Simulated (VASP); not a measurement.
Wanted: the native input for a VASP 6.6.1 run.

| Property | Result |
| --- | --- |
| Task | single point |
| Functional | PBE |
| Dispersion | D3(BJ) |
| Potentials or basis | VASP PAW PBE potentials, release 64 (Sb) |
| Cutoff | 520 eV |
| k mesh | 18 × 18 × 1 |
| Occupations | gaussian, width 0.1 eV |
| Spin | no spin polarisation |
| Dipole correction | yes |
| Further INCAR settings | ALGO = Fast; EDIFF = 1e-06; NBANDS = 12 |

The structure of Sb lies in POSCAR:

```
Sb
1.0
    3.2305624988      0.0000000000      0.0000000000
    0.0000000000      3.1097966060      0.0000000000
    0.0000000000      0.0000000000     31.3600000000
Sb
2
Direct
    0.0000000000      0.0000000000      0.2463778458
    0.5000000000      0.0000000000      0.3276017461
```

The cell was built by a generator and needn't be a form met in nature.

One way to write it, as run:

INCAR

```
SYSTEM = Sb
  ALGO = Fast
  DIPOL = 0.5 0.5 0.287
  EDIFF = 1E-6
  ENCUT = 520
  GGA = PE
  IDIPOL = 3
  ISIF = 2
  ISMEAR = 0
  IVDW = 12
  LASPH = .True.
  LCHARG = .False.
  LDIPOL = .True.
  LREAL = .False.
  LWAVE = .False.
  NBANDS = 12
  NELM = 100
  PREC = Accurate
  SIGMA = 0.1
```

KPOINTS

```
k-points
0
Gamma
  18 18 1
  0 0 0
```

Potentials or basis: VASP PAW PBE potentials, release 64 (Sb).

Launch:

```sh
$ cat potpaw_PBE.64/Sb/POTCAR > POTCAR
$ mpirun -np 1 vasp_std > vasp.out
```

It gave:

```json
{
  "Largest force": "0.015 eV/Å",
  "Band gap on the k mesh": "none (metal or under the smearing width)",
  "Dispersion energy per atom": "-0.315 eV"
}
```

Wall time 5.5 min on 1 thread of AMD EPYC 9R45 (Zen 5), on a shared host, peak memory 0.56 GiB.
